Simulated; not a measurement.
CdTe (zincblende) was relaxed with r2SCAN, strained in 3 ways (changes of length per length), its atoms relaxed again with r2SCAN, and run with r2SCAN. No spin polarisation and no zero-point or thermal motion.

Isotropic +5.8 % on every length. Input:
```yaml
crystal:
  lattice:
    - [0.0, 3.4701925124, 3.4701925124]
    - [3.4701925124, 0.0, 3.4701925124]
    - [3.4701925124, 3.4701925124, 0.0]
  atoms:
    - { symbol: Cd, position: [0.0, 0.0, 0.0] }
    - { symbol: Te, position: [0.25, 0.25, 0.25] }
kpoints:
  mp_grid: { grid: [6, 6, 6] }
  band_path:
    path:
      - [0.0, 0.0, 0.0]
      - [-0.5, -0.5, 0.0]
      - [-0.375, -0.375, 0.25]
      - [-0.375, 0.0, 0.375]
      - [0.0, 0.0, 0.5]
      - [-0.5, -0.25, 0.25]
    npoints: 1
hamiltonian:
  xc: r2scan
scf:
  occupations: { method: fixed }
  n_extra_bands: 4
output:
  forces: true
  stress: true
  eigenvalues: true
```

Main results, then levels in eV from the Fermi energy at the points of the path (names of the unstrained zone, bands numbered from 0):
```
Crystal: 2 atoms, lattice volume = 83.578 Å³
Basis set: ecut = 500 eV, 2109 PW (Γ)
Symmetry: 24 space group operations
Space group: F-43m (ITA 216)
k-points: 16 of 216 (time reversal used)
Free energy (F): -15263.915932 eV
Fermi energy:    4.624223 eV
--- Stress (GPa, compression-positive) ---
       -4.607710       0.000000       0.000000
        0.000000      -4.607710       0.000000
        0.000000       0.000000      -4.607710
  P = ⅓ Tr σ = -4.6077 GPa (-46.077 kbar)
```
```tsv
point	band_15	band_16	band_17	band_18	band_19	band_20
Γ	0.000	0.000	0.000	0.642	5.115	5.115
X	-3.429	-1.294	-1.294	2.888	3.251	8.352
U	-3.331	-1.797	-1.064	3.170	4.575	7.421
K	-3.331	-1.797	-1.064	3.170	4.575	7.421
L	-3.434	-0.526	-0.526	1.969	5.618	5.618
W	-3.312	-1.658	-1.492	3.897	4.940	5.782
```

The r2SCAN gap is direct at Γ: 0.64 eV. At this geometry r2SCAN finds -4.61 GPa, compression counted positive: its own equilibrium volume is smaller.

Question: Uniaxial +4.62 % along z, other directions held gives these blocks instead:
```yaml
crystal:
  lattice:
    - [0.0, 3.2799551157, 3.4314890421]
    - [3.2799551157, 0.0, 3.4314890421]
    - [3.2799551157, 3.2799551157, 0.0]
  atoms:
    - { symbol: Cd, position: [0.0, 0.0, 0.0] }
    - { symbol: Te, position: [0.25, 0.25, 0.25] }
```
What comes out?

Answer:
```
Crystal: 2 atoms, lattice volume = 73.833 Å³
Basis set: ecut = 500 eV, 1873 PW (Γ)
Symmetry: 8 space group operations
Space group: I-4m2 (ITA 119)
k-points: 30 of 216 (time reversal used)
Free energy (F): -15264.112526 eV
Fermi energy:    6.156351 eV
--- Stress (GPa, compression-positive) ---
       -1.392400       0.000000       0.000000
        0.000000      -1.392400       0.000000
        0.000000       0.000000      -2.280566
  P = ⅓ Tr σ = -1.6885 GPa (-16.885 kbar)
```
```tsv
point	band_15	band_16	band_17	band_18	band_19	band_20
Γ	-0.154	0.000	0.000	0.959	5.050	5.050
X	-4.131	-1.559	-1.559	3.120	3.166	8.699
U	-3.971	-2.298	-1.274	3.380	4.871	7.589
K	-3.846	-2.301	-1.456	3.118	4.617	7.533
L	-4.072	-0.826	-0.614	2.077	5.479	5.714
W	-3.890	-2.095	-1.956	4.403	4.973	6.107
```
With r2SCAN the gap is 0.96 eV and direct, at Γ. The mean pressure at these positions is -1.69 GPa, compression counted positive.

Uniaxial +4.02 % along [111], other directions held. These blocks change:
```yaml
crystal:
  lattice:
    - [0.0879027971, 3.3678579128, 3.3678579128]
    - [3.3678579128, 0.0879027971, 3.3678579128]
    - [3.3678579128, 3.3678579128, 0.0879027971]
  atoms:
    - { symbol: Cd, position: [0.0021344224, 0.0021344224, 0.0021344224] }
    - { symbol: Te, position: [0.2478655776, 0.2478655776, 0.2478655776] }
```

```
Crystal: 2 atoms, lattice volume = 73.409 Å³
Basis set: ecut = 500 eV, 1875 PW (Γ)
Symmetry: 6 space group operations
Space group: R3m (ITA 160)
k-points: 32 of 216 (time reversal used)
Free energy (F): -15264.113090 eV
Fermi energy:    6.246599 eV
--- Stress (GPa, compression-positive) ---
       -1.481105      -0.537211      -0.537211
       -0.537211      -1.481105      -0.537211
       -0.537211      -0.537211      -1.481105
  P = ⅓ Tr σ = -1.4811 GPa (-14.811 kbar)
```
```tsv
point	band_15	band_16	band_17	band_18	band_19	band_20
Γ	-0.203	0.000	0.000	0.957	4.830	5.153
X	-4.036	-1.812	-1.613	2.778	3.125	8.779
U	-3.940	-2.378	-1.334	3.343	4.501	7.524
K	-3.916	-2.303	-1.514	3.033	4.878	7.431
L	-4.098	-0.846	-0.709	1.997	5.484	5.554
W	-3.903	-2.158	-1.980	4.276	4.906	5.936
```

r2SCAN gives a direct gap of 0.96 eV at Γ. With the atoms held, the mean pressure is -1.48 GPa (compression positive).

No spin-orbit coupling is included; it can move band edges with weight on the heavy atoms by tenths of an eV.

Time and hardware: 3 timed runs behind this (r2SCAN single point; inputs of 2 atoms) took 2.1 to 3.5 s of wall time each, on 4 threads (processor not recorded). The program was a development build.
